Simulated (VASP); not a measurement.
Here is a VASP 6.6.1 calculation.

File INCAR:

```
  PREC = Accurate
  ENCUT = 520
  EDIFF = 1E-6
  ISMEAR = -1
  SIGMA = 0.05
  LREAL = False
  LASPH = True
  NELM = 100
  ALGO = Fast
  ISIF = 2
  LWAVE = False
  LCHARG = True
  GGA = PE
  LELF = True
  LVHAR = True
  NBANDS = 32
```

The input KPOINTS:

```
Automatic mesh
0
Gamma
  3 3 3
```

The input POSCAR:

```
Si4N3O2
1.0
    4.4391980000      2.8150850000      0.1465770000
    4.4105690000     -2.7685510000      0.0515090000
   -0.1086510000     -0.0847570000     -4.8164110000
Si N O
4 3 2
Direct
    0.3209215486      0.0218851946      0.6228884957
    0.6768013761      0.9856005802      0.0844877681
    0.9836404406      0.6945266436      0.5938036513
    0.0228333156      0.3397086521      0.0986466670
    0.3194138388      0.0525091955      0.2506898640
    0.9330636217      0.6362103726      0.2551003697
    0.0266210434      0.3675527193      0.7435616075
    0.2644075474      0.7425562933      0.7589550388
    0.7066689054      0.2657350098      0.2032175312
```

Potentials or basis: VASP PAW PBE potentials, release 64 (Si, N, O).

Run with:

```sh
$ cat potpaw_PBE.64/Si/POTCAR potpaw_PBE.64/N/POTCAR potpaw_PBE.64/O/POTCAR > POTCAR
$ mpirun -np 1 vasp_std > vasp.out
```

**Question.** Estimate the pressure.

**Answer.** -6.9 GPa.

**Question.** Predict the largest force.

**Answer.** 5.799 eV/Å.

**Question.** Predict the band gap on the k mesh.

**Answer.** None (metal or under the smearing width).

Forces in eV/Å, atoms in the order of the input:
```
Si  -0.227 -0.739 -0.958
Si  -2.719 -0.835  0.076
Si  -0.112  0.980 -3.124
Si  -4.175  2.213  0.650
N    1.118  0.550 -0.989
N    3.326 -4.742  0.268
N    0.017  1.821  0.039
O    0.648 -1.132  2.633
O    2.123  1.884  1.404
```

Caveat: the k mesh is coarse (spacing up to 0.45 Å⁻¹), so the values aren't converged; an odd number of electrons without spin polarisation forces a metal; a magnetic or distorted state may lie lower.

The PBE single point behind this (9 atoms in its input) took 53 s of wall time on one MPI rank of Intel Xeon 6975P-C (Granite Rapids). The host was shared with other jobs.
